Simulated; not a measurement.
**Energy, volume and coordination in ZnSnN₂**

Level of theory: DFT PBE, scalar-relativistic, plane waves, PAW. All cells share a 420 eV cutoff and Γ-centred k meshes spaced at most about 0.3 Å⁻¹ (about 0.25 or finer for metals, 2π included). No spin polarisation.

All energies are static (0 K, no zero-point motion). Rows are sorted by volume; energies count from the lowest form computed. Coordination counts N atoms around Sn and Zn (those within 1.25 times the shortest such distance or 1.15 times the sum of covalent radii; a plus sign parts nearer from farther groups; the shortest distance is added where it is long for a bond). The table shows 6 of 13 forms computed.

```
row                      form    source  atoms                          coordination  V (Å³/atom)  gap on mesh (eV)  ΔE (meV/atom)
  1                      P3m1  invented      4                        Zn 1+3, Sn 3+3         12.6              0.40            142
  2                        Cm  invented      4                            Zn 4, Sn 5         12.9              0.22            141
  3                     P-4m2  invented      4                            Zn 4, Sn 4         13.9                 0              7
  4                    Pmc2_1  invented      8                            Zn 4, Sn 4         13.9                 0              0
  5  chalcopyrite type, I-42d  invented      8                            Zn 4, Sn 4         13.9                 0              4
  6                     P-6m2  invented      4  Zn 2+2 from 4.4 Å, Sn 6+6 from 5.2 Å         44.6                 0              ?
```

The cell of row 6:

```cif
data_structure
_symmetry_space_group_name_H-M 'P-6m2'
_symmetry_Int_Tables_number 187
_cell_length_a 4.5360
_cell_length_b 4.5360
_cell_length_c 10.0024
_cell_angle_alpha 90.000
_cell_angle_beta 90.000
_cell_angle_gamma 120.000
_cell_volume 178.23
loop_
_atom_site_label
_atom_site_type_symbol
_atom_site_symmetry_multiplicity
_atom_site_Wyckoff_symbol
_atom_site_fract_x
_atom_site_fract_y
_atom_site_fract_z
_atom_site_occupancy
Zn1 Zn 1 a 0.00000 0.00000 0.00000 1
Sn1 Sn 1 e 0.66667 0.33333 0.00000 1
N1 N 2 g 0.00000 0.00000 0.55511 1
```

Problem. Estimate the missing energy, and say where the row ranks.

Solution. 298 meV/atom, which puts it above row 1, the highest in the table. Counting N atoms around Sn and Zn, row 6 has Zn 2+2 from 4.4 Å, Sn 6+6 from 5.2 Å and the lowest form (row 4) has Zn 4, Sn 4. Row 6 holds N–N pairs as short as in free N₂ molecules (shortest 1.10 Å); in the lowest form (row 4) the shortest N–N distance is 3.35 Å.

An observed structure of this formula, if there is one, may be missing.

No dispersion correction is applied, so the spacing and binding between layers, chains or molecules are poorly described (P-6m2), and this can change margins and order among such cells. Kohn–Sham gaps at this level usually fall short of measured ones. The zero gap of Pmc2_1, I-42d, P-4m2 may come from the functional, which often closes small gaps. Cells relaxed within their symmetry can be saddle points. Some candidate types were left out of the draw beforehand, so a known form may be missing.
